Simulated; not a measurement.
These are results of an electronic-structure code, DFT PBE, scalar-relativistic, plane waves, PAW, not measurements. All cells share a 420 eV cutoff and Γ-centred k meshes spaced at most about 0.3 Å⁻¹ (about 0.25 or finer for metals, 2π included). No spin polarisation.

These are static total energies at zero pressure.

Compare these two cells of Ca₂Ge₃N, each relaxed at this level.

A. Space group P-3m1 (No. 164), trigonal, a = 3.539 Å, c = 11.354 Å. Around Ca lie 3 N at 2.40 Å, 3 Ca at 3.24 Å and 3 Ge at 3.36 Å; Ge on a site of symmetry 3m is surrounded by 3 Ge at 2.69 Å; Ge on a site of symmetry -3m has 6 Ge at 2.69 Å; N is surrounded by 6 Ca at 2.40 Å.

B. Space group R-3m (No. 166), trigonal, a = 5.593 Å, c = 12.720 Å. Ca has 9 Ge at 3.09–3.23 Å, 4 Ca at 3.22–3.39 Å and 3 N at 3.27 Å; around Ge lie 2 N at 2.66 Å, 4 Ge at 2.80 Å and 6 Ca at 3.09–3.23 Å; N is surrounded by 6 Ge at 2.66 Å and 6 Ca at 3.27 Å.

Problem. Which is lower in energy, and by how much?

Solution. A is lower, by 0.46 eV/atom. A has space group P-3m1 (No. 164), 20.5 Å³/atom and no gap on its mesh; B has space group R-3m (No. 166), 19.1 Å³/atom and no gap. Counting Ge or N atoms around Ca (for each partner element, those within 1.25 times its shortest distance or 1.15 times the sum of covalent radii, where it is the nearest in units of that sum or under 1.3; a plus sign parts groups by distance over the sum of covalent radii), A has Ca 3+3 and B has Ca 9. The lower one is the more open, so pressure narrows the difference. Both come from invented guesses.

A magnetic state wasn't ruled out in cells without spin, among them P-3m1, R-3m. Cells relaxed within their symmetry can be saddle points.
